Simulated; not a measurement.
Hf3TiN3: rattling a relaxed structure

The structure comes from a generated guess, relaxed at this level; another structure or a mixture of phases may lie lower.

All numbers below come from DFT PBE, scalar-relativistic, plane waves, PAW. Plane waves to 420 eV, a k mesh through Γ of 10×10×4 on the computed 7-atom cell and Gaussian smearing (0.10 eV); no spin polarisation.

The cell below (7 atoms, space group P4/mmm (No. 123)) is relaxed within its symmetry.

```cif
data_structure
_symmetry_space_group_name_H-M 'P 1'
_symmetry_Int_Tables_number 1
_cell_length_a 3.2047
_cell_length_b 3.2047
_cell_length_c 8.6604
_cell_angle_alpha 90.000
_cell_angle_beta 90.000
_cell_angle_gamma 90.000
_cell_volume 88.94
loop_
_atom_site_label
_atom_site_type_symbol
_atom_site_fract_x
_atom_site_fract_y
_atom_site_fract_z
_atom_site_occupancy
Hf1 Hf 0.00000 0.00000 0.00000 1
Hf2 Hf 0.50000 0.50000 0.27291 1
Hf3 Hf 0.50000 0.50000 0.72709 1
Ti1 Ti 0.00000 0.00000 0.50000 1
N1 N 0.50000 0.50000 0.00000 1
N2 N 0.00000 0.00000 0.25499 1
N3 N 0.00000 0.00000 0.74501 1
```

For the test it was strained at random (σ = 1.5 % a component), the atoms were moved at random (σ = 0.05 Å), and all was relaxed again on a coarse 6×6×4 mesh (in the run’s order of axes) with 0.20 eV smearing, with no symmetry imposed.

These runs have no spin–orbit coupling, which can matter for Hf.

**Question.** Is the structure stable against such a distortion?

**Answer.** It returns, within 1 meV/atom of the unmoved cell on that mesh and with the same symmetry when read at 0.1 Å. So it is stable against the distortions that fit this cell and that this random move excites. Modes that don't fit the cell aren't tested.

Wall-clock times with 7 atoms in the input, where recorded: PBE single point, 12 s; PBE cell relaxation (2 runs), 2.4 to 7.3 min each. They ran on one thread of Arm Neoverse V2. Launch command: `dft run input.yaml --threads 1 --pin off --max-ram 2560MiB --backend cpu --events-out ev --progress --plain --runs-dir out`. This isn't a like-for-like benchmark. The hosts were shared, and the program was a development build.
